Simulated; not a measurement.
Computed with DFT PBE, scalar-relativistic, plane waves, PAW. Settings: cutoff 420 eV, Γ-centred meshes spaced at most about 0.3 Å⁻¹, and about 0.25 Å⁻¹ or finer for metals (2π included), Gaussian smearing. No spin polarisation in the final relaxations.

Temperature and zero-point effects are left out.

Two forms of InAs were relaxed alike.

A.

```yaml
crystal:
  lattice:
    - [3.57858, 0.00000, 0.00000]
    - [0.00000, 3.57858, 0.00000]
    - [0.00000, 0.00000, 3.57858]
  atoms:
    - { symbol: In, position: [0.50000, 0.50000, 0.50000] }
    - { symbol: As, position: [0.00000, 0.00000, 0.00000] }
```

B.

```yaml
crystal:
  lattice:
    - [3.47423, 0.00000, 0.00000]
    - [0.00000, 3.47423, 0.00000]
    - [0.00000, 0.00000, 3.80651]
  atoms:
    - { symbol: In, position: [0.00000, 0.00000, 0.50000] }
    - { symbol: As, position: [0.50000, 0.50000, 0.00000] }
```

Question: Which form is favoured at zero pressure, and by what margin per atom?

Answer: They are level within the accuracy (2 meV/atom apart, with A the lower in these runs). A has the caesium chloride type, space group Pm-3m (No. 221), 22.9 Å³/atom and no gap on its mesh; B has the tetragonally distorted caesium chloride type, space group P4/mmm (No. 123), 23.0 Å³/atom and no gap. Even the lower one lies +0.19 eV/atom against the reference forms of the elements (uncorrected), so neither is stable at this level. In A, In has 8 As at 3.10 Å and 6 In at 3.58 Å; around As lie 8 In at 3.10 Å and 6 As at 3.58 Å. In B, around In lie 8 As at 3.11 Å, 4 In at 3.47 Å and 2 In at 3.81 Å; As has 8 In at 3.11 Å, 4 As at 3.47 Å and 2 As at 3.81 Å. Both come from invented guesses. A third cell relaxed alike, in P6_3/mmc, lies 169 meV/atom below the lower of the two. The part of the Crystallography Open Database at hand lists InAs in space group No. 216, which no cell shown has.

For metals, differences of a few meV/atom aren't resolved. Cells relaxed within their symmetry can be saddle points.

Run times: 3 of the runs behind this (PBE cell relaxation; inputs of 2 to 4 atoms) took 32 s to 1.9 min of wall time each, on one thread of Arm Neoverse V1. Launch command: `dft run input.yaml --threads 1 --pin off --max-ram 2560MiB --backend cpu --events-out ev --progress --plain --runs-dir out`. The hosts were shared with other jobs. The program was a development build.
